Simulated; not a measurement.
Computed with DFT PBE, scalar-relativistic, plane waves, PAW. Settings: cutoff 420 eV, Γ-centred meshes spaced at most about 0.3 Å⁻¹ (2π included), Gaussian smearing. No spin polarisation.

Each guess is relaxed in cell and atoms at zero pressure, on a coarse mesh first where it starts far from rest and then on a converged one. The steps can't lower the symmetry of the start, but it can rise. Energies are static (0 K, no zero-point motion).

Two unrelaxed guesses for Sn₄Se₃S:

A.

```yaml
crystal:
  lattice:
    - [-3.02144, 3.02144, 6.04287]
    - [3.02144, -3.02144, 6.04287]
    - [3.02144, 3.02144, -6.04287]
  atoms:
    - { symbol: Sn, position: [0.50000, 0.00000, 0.50000] }
    - { symbol: Sn, position: [0.25000, 0.25000, 0.00000] }
    - { symbol: Sn, position: [0.00000, 0.50000, 0.50000] }
    - { symbol: Sn, position: [0.75000, 0.75000, 0.00000] }
    - { symbol: Se, position: [0.75000, 0.25000, 0.50000] }
    - { symbol: Se, position: [0.25000, 0.75000, 0.50000] }
    - { symbol: Se, position: [0.00000, 0.00000, 0.00000] }
    - { symbol: S, position: [0.50000, 0.50000, 0.00000] }
```

B.

```yaml
crystal:
  lattice:
    - [8.53896, 0.00000, 0.00000]
    - [0.00000, 2.14011, 6.03753]
    - [0.00000, -2.14011, 6.03753]
  atoms:
    - { symbol: Sn, position: [0.00000, 0.12871, 0.12871] }
    - { symbol: Sn, position: [0.50000, 0.12871, 0.12871] }
    - { symbol: Sn, position: [0.75000, 0.87129, 0.87129] }
    - { symbol: Sn, position: [0.25000, 0.87129, 0.87129] }
    - { symbol: Se, position: [0.00000, 0.35327, 0.35327] }
    - { symbol: Se, position: [0.75000, 0.64673, 0.64673] }
    - { symbol: Se, position: [0.25000, 0.64673, 0.64673] }
    - { symbol: S, position: [0.50000, 0.35327, 0.35327] }
```

**Question.** Where do they end, and which end is lower?

**Answer.** B ends lower, by 5 meV/atom. A: I4/mmm at 27.6 Å³/atom → I4/mmm at 27.2 Å³/atom; B: Amm2 at 27.6 Å³/atom → Amm2 at 27.1 Å³/atom. Counting S or Se atoms around Sn (for each partner element, those within 1.25 times its shortest distance or 1.15 times the sum of covalent radii, where it is the nearest in units of that sum or under 1.3), the end of A has Sn 6 and the end of B has Sn 5. End of A. Conventional cell: a = 6.014 Å, c = 12.016 Å. Sn on a site of symmetry mmm is surrounded by 4 Se at 3.00–3.01 Å and 2 S at 3.01 Å; Se on a site of symmetry -4m2 has 6 Sn at 3.00–3.01 Å; S has 6 Sn at 2.92–3.01 Å; 2 more sites not described. End of B. Conventional cell: a = 8.515 Å, b = 4.252 Å, c = 11.968 Å. Around Sn on a site of symmetry mm2 lie 1 Se at 2.74 Å and 4 Se at 3.02 Å; Se on a site of symmetry mm2 is surrounded by 1 Sn at 2.74 Å and 4 Sn at 3.07 Å; around S lie 1 Sn at 2.60 Å and 4 Sn at 2.97 Å; 3 more sites not described.

Shaken at random and relaxed again, the end of A falls into a cell with Se and S ordered on rock salt sites, space group Cm (No. 8), 6 meV/atom lower, so it is a saddle point or a shallow minimum. Shaken at random and relaxed again, the end of B falls into a cell with space group Cm (No. 8), 9 meV/atom lower, so it is a saddle point or a shallow minimum. Neither end is the lowest form computed: that has space group Pm (No. 6) and lies 15 meV/atom below the better end. No dispersion correction is applied, so the spacing and binding between layers, chains or molecules are poorly described (Amm2), and this can change margins and order among such cells. Some types were kept out of the candidates beforehand, so the set may lack a known form.
